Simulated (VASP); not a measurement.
# CF4 in VASP: notebook

Aim: see how the results for CF4 move with the level of theory and the settings. Levels: PBE+D3(BJ), PBE, RPBE, RPBE+D3(BJ), r2SCAN+rVV10. Tasks: relaxation of the atoms, vibrations by finite differences, single point.

Everything below comes from runs of VASP 6.6.1. Logs are shortened: lines on timing, memory, paths and dates and some standing lists are left out, and cuts for length are marked.

### 1 Starting point

The cell holds a molecule in a box, 5 atoms: a = 12.543 Å, b = 13.043 Å, c = 13.543 Å, α = 90.00°, β = 90.00°, γ = 90.00°.

### 2 Relaxation of the atoms, PBE+D3(BJ)

INCAR reads:

```
SYSTEM = CF4
PREC = Accurate
ENCUT = 400
EDIFF = 1E-6
ISMEAR = 0
SIGMA = 0.01
LREAL = .False.
LASPH = .True.
NELM = 100
ALGO = Fast
ISIF = 2
LWAVE = .False.
LCHARG = .False.
GGA = PE
IVDW = 12
IBRION = 2
NSW = 120
EDIFFG = -0.03
ISYM = 0
```

KPOINTS reads:

```
regular mesh
0
Gamma
  1 1 1
  0 0 0
```

POSCAR reads:

```
CF4
1.0
   12.5430149288      0.0000000000      0.0000000000
    0.0000000000     13.0430149288      0.0000000000
    0.0000000000      0.0000000000     13.5430149288
C F
1 4
Selective dynamics
Direct
    0.4999999938      0.5038334516      0.5000000198  F F F
    0.4128792526      0.4705613165      0.4566769561  T T T
    0.4807862922      0.5199259612      0.5941135538  T T T
    0.5757599428      0.4349006283      0.4908560000  T T T
    0.5305745185      0.5899459899      0.4583534703  T T T
```

Potentials or basis: VASP PAW PBE potentials, release 64 (C, F).

Launch:

```sh
cat potpaw_PBE.64/C/POTCAR potpaw_PBE.64/F/POTCAR > POTCAR
mpirun -np 1 vasp_gam > vasp.out
```

OUTCAR:

```text
SYSTEM = CF4
   PREC = Accurate
   ENCUT = 400
   EDIFF = 1E-6
   ISMEAR = 0
   LREAL = .False.
   LASPH = .True.
   NELM = 100
   ISIF = 2
   GGA = PE
   IVDW = 12
   IBRION = 2
   NSW = 120
   EDIFFG = -0.03
   ISYM = 0
 IVDW          = 12

 ion  position               nearest neighbor table
   1  0.500  0.504  0.500-   3 1.31   4 1.31   2 1.31   5 1.31
   2  0.413  0.471  0.457-   1 1.31
   3  0.481  0.520  0.594-   1 1.31
   4  0.576  0.435  0.491-   1 1.31
   5  0.531  0.590  0.458-   1 1.31

IMPORTANT INFORMATION: All symmetrisations will be switched off!
NOSYMM: (Re-)initialisation of all symmetry stuff for point group C_1.

----------------------------------------------------------------------------------------

                                     Primitive cell

  volume of cell :    2215.6201

  direct lattice vectors                    reciprocal lattice vectors
    12.543014929  0.000000000  0.000000000     0.079725649  0.000000000  0.000000000
     0.000000000 13.043014929  0.000000000     0.000000000  0.076669390  0.000000000
     0.000000000  0.000000000 13.543014929     0.000000000  0.000000000  0.073838802

  length of vectors
    12.543014929 13.043014929 13.543014929     0.079725649  0.076669390  0.073838802

  position of ions in fractional coordinates (direct lattice)
     0.499999994  0.503833452  0.500000020
     0.412879253  0.470561317  0.456676956
     0.480786292  0.519925961  0.594113554
     0.575759943  0.434900628  0.490856000
     0.530574519  0.589945990  0.458353470

  ion indices of the primitive-cell ions
   primitive index   ion index
                 1           1
                 2           2
                 3           3
                 4           4
                 5           5

----------------------------------------------------------------------------------------

 KPOINTS: regular mesh

Automatic generation of k-mesh.
 Grid dimensions read from file:
 generate k-points for:    1    1    1

 Generating k-lattice:

  Cartesian coordinates                     Fractional coordinates (reciprocal lattice)
     0.079725649  0.000000000  0.000000000     1.000000000  0.000000000  0.000000000
     0.000000000  0.076669390  0.000000000     0.000000000  1.000000000  0.000000000
     0.000000000  0.000000000  0.073838802     0.000000000  0.000000000  1.000000000

  Length of vectors
     0.079725649  0.076669390  0.073838802

  Shift w.r.t. Gamma in fractional coordinates (k-lattice)
     0.000000000  0.000000000  0.000000000

 Subroutine IBZKPT returns following result:
 ===========================================

 Found      1 irreducible k-points:

 Following reciprocal coordinates:
            Coordinates               Weight
  0.000000  0.000000  0.000000      1.000000
   k-points           NKPTS =      1   k-points in BZ     NKDIM =      1   number of bands    NBANDS=     20
   number of dos      NEDOS =    301   number of ions     NIONS =      5
   total plane-waves  NPLWV = 680400
   dimension x,y,z NGX =    84 NGY =   90 NGZ =   90
   dimension x,y,z NGXF=   168 NGYF=  180 NGZF=  180
   ions per type =               1   4
   NGX,Y,Z   is equivalent  to a cutoff of  11.13, 11.47, 11.05 a.u.
   NGXF,Y,Z  is equivalent  to a cutoff of  22.27, 22.94, 22.10 a.u.
 SYSTEM =  CF4
   PREC   = accura    normal or accurate (medium, high low for compatibility)
   ISTART =      0    job   : 0-new  1-cont  2-samecut
   ICHARG =      2    charge: 1-file 2-atom 10-const
   ISPIN  =      1    spin polarized calculation?
   LNONCOLLINEAR =      F non collinear calculations
   LSORBIT =      F    spin-orbit coupling
   LASPH  =      T    aspherical Exc in radial PAW
   ENCUT  =  400.0 eV  29.40 Ry    5.42 a.u.  20.45 21.27 22.09*2*pi/ulx,y,z
   NELM   =    100;   NELMIN=  2; NELMDL= -5     # of ELM steps
   EDIFF  = 0.1E-05   stopping-criterion for ELM
   LREAL  =      F    real-space projection
   EDIFFG = -.3E-01   stopping-criterion for IOM
   NSW    =    120    number of steps for IOM
   IBRION =      2    ionic relax: 0-MD 1-quasi-New 2-CG
   NFREE  =      1    steps in history (QN), initial steepest desc. (CG)
   ISIF   =      2    stress and relaxation
   ISYM   =      0    0-nonsym 1-usesym 2-fastsym
   POTIM  = 0.5000    time-step for ionic-motion
   TEBEG  =    0.0;   TEEND  =   0.0 temperature during run
   PSTRESS=    0.0 pullay stress
   NELECT =      32.0000    total number of electrons
   NUPDOWN=      -1.0000    fix difference up-down
   EMIN   =  10.00;   EMAX   =-10.00  energy-range for DOS
   EFERMI =   0.00;   METHOD = LEGACY
   ISMEAR =     0;   SIGMA  =   0.01  broadening in eV -4-tet -1-fermi 0-gaus
   EFERMI_NEDOS =   21; number of points for ismear=-14 and -15
   IALGO  =     68    algorithm
   IMIX   =      4    mixing-type and parameters
     AMIX     =   0.40;   BMIX     =  1.00
     AMIX_MAG =   1.60;   BMIX_MAG =  1.00
  volume/ion in A,a.u.               =     443.12      2990.35
  Fermi-wavevector in a.u.,A,eV,Ry     =   0.398682  0.753399  2.162607  0.158947
  Thomas-Fermi vector in A             =   1.346378
   LORBIT       =      0    0 simple, 1 ext, 2 COOP (PROOUT), +10 PAW based schemes
   GGA     = PE    functional components
   LHFCALC =     F    Hartree Fock is set to
   AEXX    =    0.0000 exact exchange contribution
   IVDW    =    12    specifies the selected vdW correction
   LEPSILON=     F    determine dielectric tensor
   LRPA    =     F    only Hartree local field effects (RPA)
 conjugate gradient relaxation of ions
 non-spin polarized calculation
 RMM-DIIS sequential band-by-band and
 Gauss-broadening in eV      SIGMA  =   0.01
  energy-cutoff  :      400.00
  volume of cell :     2215.62
 maximum number of plane-waves:     20128
 NGX is ok and might be reduce to    84
   NGX = 41   NGY = 43   NGZ = 45

--------------------------------------- Ionic step        1  -------------------------------------------

 number of electron      32.0000015 magnetization

 Free energy of the ion-electron system (eV)
  ---------------------------------------------------
  ext. energy  EPLUGINS =         0.00000000
  ---------------------------------------------------
  free energy    TOTEN  =       -25.57276076 eV

  energy without entropy =      -25.57276076  energy(sigma->0) =      -25.57276076

------------------------ aborting loop because EDIFF is reached ----------------------------------------

 Edisp (eV)   -0.04900

 E8    (eV) :    -0.0137

  FORCE on cell =-STRESS in cart. coord.  units (eV):
  Direction    XX          YY          ZZ          XY          YZ          ZX
  --------------------------------------------------------------------------------------
  -------------------------------------------------------------------------------------
  Total      -1.56923    -1.62577    -1.60857     0.00049     0.00049    -0.00016
  in kB      -1.13475    -1.17564    -1.16320     0.00036     0.00036    -0.00012
  external pressure =       -1.16 kB  Pullay stress =        0.00 kB

 VOLUME and BASIS-vectors are now :
 -----------------------------------------------------------------------------
  energy-cutoff  :      400.00
  volume of cell :     2215.62
      direct lattice vectors                 reciprocal lattice vectors
    12.543014929  0.000000000  0.000000000     0.079725649  0.000000000  0.000000000
     0.000000000 13.043014929  0.000000000     0.000000000  0.076669390  0.000000000
     0.000000000  0.000000000 13.543014929     0.000000000  0.000000000  0.073838802
[... 44 lines left out ...]
 POSITION                                       TOTAL-FORCE (eV/Angst)
 -----------------------------------------------------------------------------------
      6.27151      6.57151      6.77151         0.001129      0.001365     -0.000049
      5.10703      6.10886      6.14624         2.046284      0.815151      1.097890
      6.01469      6.79514      8.12986         0.451594     -0.395256     -2.387069
      7.28410      5.61331      6.63951        -1.779574      1.684299      0.232108
      6.68027      7.76859      6.17044        -0.719433     -2.105559      1.057121
 -----------------------------------------------------------------------------------
    total drift:                               -0.000151      0.000421      0.000316

  FREE ENERGIE OF THE ION-ELECTRON SYSTEM (eV)
  ---------------------------------------------------
  free  energy   TOTEN  =       -25.4340275201 eV

  energy  without entropy=      -25.4340275201  energy(sigma->0) =      -25.43402752

--------------------------------------- Ionic step        3  -------------------------------------------

 number of electron      32.0000008 magnetization

 Free energy of the ion-electron system (eV)
  ---------------------------------------------------
  ext. energy  EPLUGINS =         0.00000000
  ---------------------------------------------------
  free energy    TOTEN  =       -25.67842971 eV

  energy without entropy =      -25.67842971  energy(sigma->0) =      -25.67842971

 E-fermi : -10.2926     XC(G=0):  -0.4973

 val. band max:      -10.3431529361   @ k =   0.0000   0.0000   0.0000
 cond. band min:      -0.4046742101   @ k =   0.0000   0.0000   0.0000
 fundamental gap:      9.9384787260
 Fermi energy:       -10.2926118307

 k-point     1 :       0.0000    0.0000    0.0000
  band No.  band energies     occupation
      1     -34.5265      2.00000
      2     -31.6687      2.00000
      3     -31.6687      2.00000
      4     -31.6684      2.00000
      5     -18.1527      2.00000
      6     -15.7009      2.00000
[... 12 lines left out ...]
     19       0.6107      0.00000
     20       0.6546      0.00000
[... 24 lines left out ...]
 POSITION                                       TOTAL-FORCE (eV/Angst)
 -----------------------------------------------------------------------------------
      6.27151      6.57151      6.77151        -0.000322      0.003311     -0.000337
      5.15336      6.12739      6.17114         0.003665      0.000092      0.001489
      6.02491      6.78627      8.07575         0.000873     -0.001749     -0.005885
      7.24383      5.65149      6.64478        -0.003526      0.003296      0.001876
      6.66395      7.72084      6.19437        -0.000690     -0.004950      0.002857
 -----------------------------------------------------------------------------------
    total drift:                               -0.000341     -0.002430      0.001332

  FREE ENERGIE OF THE ION-ELECTRON SYSTEM (eV)
  ---------------------------------------------------
  free  energy   TOTEN  =       -25.7272054717 eV

  energy  without entropy=      -25.7272054717  energy(sigma->0) =      -25.72720547

 reached required accuracy - stopping structural energy minimisation
```

Run time: 3.2 min. Hardware: 1 thread of AMD EPYC 9R45 (Zen 5), shared host; peak memory 1.3 GiB.

Results:

| Property | Result |
| --- | --- |
| Free energy | -25.7272 eV |
| Energy gained by relaxing | 21.1 meV/atom |
| Ionic steps | 3 |
| Gap between the frontier levels | 9.94 eV |
| Dispersion energy per atom | -0.010 eV |

Step by step:
| step | energy change (eV) | largest force (eV/Å) | pressure (GPa) |
| --- | --- | --- | --- |
| 1 | 0.0000 | 1.7920 | -0.12 |
| 2 | 0.1877 | 2.4634 | -0.67 |
| 3 | -0.1054 | 0.0062 | -0.34 |

Final structure:
```xyz
5
Lattice="12.5430 0.0000 0.0000 0.0000 13.0430 0.0000 0.0000 0.0000 13.5430" Properties=species:S:1:pos:R:3 pbc="T T T"
C     6.2715    6.5715    6.7715
F     5.1534    6.1274    6.1711
F     6.0249    6.7863    8.0757
F     7.2438    5.6515    6.6448
F     6.6639    7.7208    6.1944
```

Caveat: the cutoff is under 1.25 times the usual one of these potentials, so pressure, stress and relaxed cells hold a basis-set (Pulay) error.

### 3 Vibrations by finite differences, PBE+D3(BJ)

INCAR reads:

```
PREC = Accurate ; ENCUT = 400
EDIFF = 1E-7 ; ISMEAR = 0
SIGMA = 0.01 ; LREAL = False
LASPH = True ; NELM = 100
ALGO = Fast ; ISIF = 2
LWAVE = False ; LCHARG = False
GGA = PE ; IVDW = 12
IBRION = 5 ; NFREE = 2
POTIM = 0.015 ; NSW = 1
ISYM = 0
```

KPOINTS reads:

```
regular mesh
0
Gamma
  1 1 1
```

POSCAR reads:

```
CF4                                     
1.0
   12.5430149288      0.0000000000      0.0000000000
    0.0000000000     13.0430149288      0.0000000000
    0.0000000000      0.0000000000     13.5430149288
  C               F             
     1     4
Selective dynamics
Direct
0.4999999938000030  0.5038334516000020  0.5000000197999981  T T T
0.4108550884694914  0.4697829927484808  0.4556695969359835  T T T
0.4803397293119593  0.5202988281619083  0.5963033376919246  T T T
0.5775192676855397  0.4332963784765294  0.4906425858729055  T T T
0.5312876543123739  0.5919520174300607  0.4573850559088912  T T T
```

Potentials or basis: VASP PAW PBE potentials, release 64 (C, F).

Launch:

```sh
cat potpaw_PBE.64/C/POTCAR potpaw_PBE.64/F/POTCAR > POTCAR
mpirun -np 1 vasp_gam > vasp.out
```

Run time: 32 min. Hardware: 1 thread of AMD EPYC 9R45 (Zen 5), shared host; peak memory 1.3 GiB.

It converged, with:

```
Highest phonon frequency at Γ, LO-TO splitting left out : 1195 cm⁻¹
Most unstable mode                                      : 23i cm⁻¹
Dispersion energy per atom                              : -0.010 eV
```

Phonon frequencies in cm⁻¹ (negative: imaginary):
| q point | frequencies |
| --- | --- |
| (0.000, 0.000, 0.000) | -23 -8 -5 18 22 33 407 408 594 594 595 872 1194 1194 1195 |

Caveat: the cutoff is under 1.25 times the usual one of these potentials, so pressure, stress and relaxed cells hold a basis-set (Pulay) error; some modes are imaginary.

### 4 Single point, PBE

INCAR reads:

```
PREC = Accurate ; ENCUT = 400
EDIFF = 1E-6 ; ISMEAR = 0
SIGMA = 0.01 ; LREAL = False
LASPH = True ; NELM = 100
ALGO = Fast ; ISIF = 2
LWAVE = False ; LCHARG = False
GGA = PE ; ISYM = 0
```

KPOINTS is that of step 3.

POSCAR reads:

```
CF4                                     
1.0
   12.5430149288      0.0000000000      0.0000000000
    0.0000000000     13.0430149288      0.0000000000
    0.0000000000      0.0000000000     13.5430149288
  C               F             
     1     4
Selective dynamics
Direct
     0.4999999938000030    0.5038334516000020    0.5000000197999981   F   F   F
     0.4108550884694914    0.4697829927484808    0.4556695969359835   T   T   T
     0.4803397293119593    0.5202988281619083    0.5963033376919246   T   T   T
     0.5775192676855397    0.4332963784765294    0.4906425858729055   T   T   T
     0.5312876543123739    0.5919520174300607    0.4573850559088912   T   T   T
```

Launch:

```sh
cat potpaw_PBE.64/C/POTCAR potpaw_PBE.64/F/POTCAR > POTCAR
mpirun -np 1 vasp_gam > vasp.out
```

Run time: 55 s. Hardware: 1 thread of AMD EPYC 9R45 (Zen 5), shared host; peak memory 1.1 GiB.

It converged, with:

- Free energy: -25.6784 eV
- Largest force: 0.004 eV/Å
- Gap between the frontier levels: 9.93 eV

Forces in eV/Å, atoms in the order of the input:
```
C    0.000  0.003  0.000
F    0.002 -0.001  0.001
F    0.001 -0.001 -0.004
F   -0.002  0.002  0.002
F    0.000 -0.003  0.002
```

Levels at points of the mesh, in eV from the valence-band top:
```csv
k point,band 14,band 15,band 16,band 17,band 18,band 19
"(0.00, 0.00, 0.00)",0.00,0.00,0.00,9.93,10.81,10.99
```

Caveat: the cutoff is under 1.25 times the usual one of these potentials, so pressure, stress and relaxed cells hold a basis-set (Pulay) error. A hybrid or GW would open this gap; PBE tends to underestimate it.

### 5 Single point, RPBE

Edit INCAR of step 4 so:

```diff
@@ -6,2 +6,2 @@
 LWAVE = False ; LCHARG = False
-GGA = PE ; ISYM = 0
+GGA = RP ; ISYM = 0
```

KPOINTS is that of step 4.

POSCAR is that of step 4.

Launch:

```sh
cat potpaw_PBE.64/C/POTCAR potpaw_PBE.64/F/POTCAR > POTCAR
mpirun -np 1 vasp_gam > vasp.out
```

Wall time 71 s (1 thread of AMD EPYC 9R45 (Zen 5), shared host); peak memory 1.1 GiB.

It converged, with:

* Free energy: -24.5578 eV
* Largest force: 0.371 eV/Å
* Gap between the frontier levels: 9.77 eV

Forces in eV/Å, atoms in the order of the input:
```
C    0.000  0.003  0.000
F   -0.308 -0.124 -0.166
F   -0.068  0.058  0.358
F    0.268 -0.253 -0.033
F    0.109  0.316 -0.158
```

Levels at points of the mesh, in eV from the valence-band top:
| k point | band 14 | band 15 | band 16 | band 17 | band 18 | band 19 |
| --- | --- | --- | --- | --- | --- | --- |
| (0.00, 0.00, 0.00) | 0.00 | 0.00 | 0.00 | 9.77 | 10.71 | 10.81 |

Caveat: the cutoff is under 1.25 times the usual one of these potentials, so pressure, stress and relaxed cells hold a basis-set (Pulay) error; the PAW data sets were made with another functional, which shifts forces and pressure a little.

### 6 Single point, RPBE+D3(BJ)

Edit INCAR of step 5 so:

```diff
@@ -6,2 +6,3 @@
 LWAVE = False ; LCHARG = False
-GGA = RP ; ISYM = 0
+GGA = RP ; IVDW = 12
+ISYM = 0
```

KPOINTS is that of step 5.

POSCAR is that of step 5.

Potentials or basis: VASP PAW PBE potentials, release 64 (C, F).

Launch:

```sh
cat potpaw_PBE.64/C/POTCAR potpaw_PBE.64/F/POTCAR > POTCAR
mpirun -np 1 vasp_gam > vasp.out
```

Run time: 76 s. Hardware: 1 thread of AMD EPYC 9R45 (Zen 5), shared host; peak memory 1.1 GiB.

It converged, with:

```yaml
Free_energy: -24.8328 eV
Largest_force: 0.329 eV/Å
Gap_between_the_frontier_levels: 9.77 eV
Dispersion_energy_per_atom: -0.055 eV
```

Forces in eV/Å, atoms in the order of the input:
```
C    0.000  0.003  0.000
F   -0.273 -0.110 -0.147
F   -0.060  0.051  0.316
F    0.237 -0.224 -0.029
F    0.096  0.279 -0.140
```

Levels at points of the mesh, in eV from the valence-band top:
```
           k point  band 12  band 13  band 14  band 15  band 16  band 17  band 18  band 19  band 20
(0.00, 0.00, 0.00)    -1.20    -1.20     0.00     0.00     0.00     9.77    10.71    10.81    10.86
```

Caveat: the cutoff is under 1.25 times the usual one of these potentials, so pressure, stress and relaxed cells hold a basis-set (Pulay) error; the PAW data sets were made with another functional, which shifts forces and pressure a little.

[end of part 1 of 2]
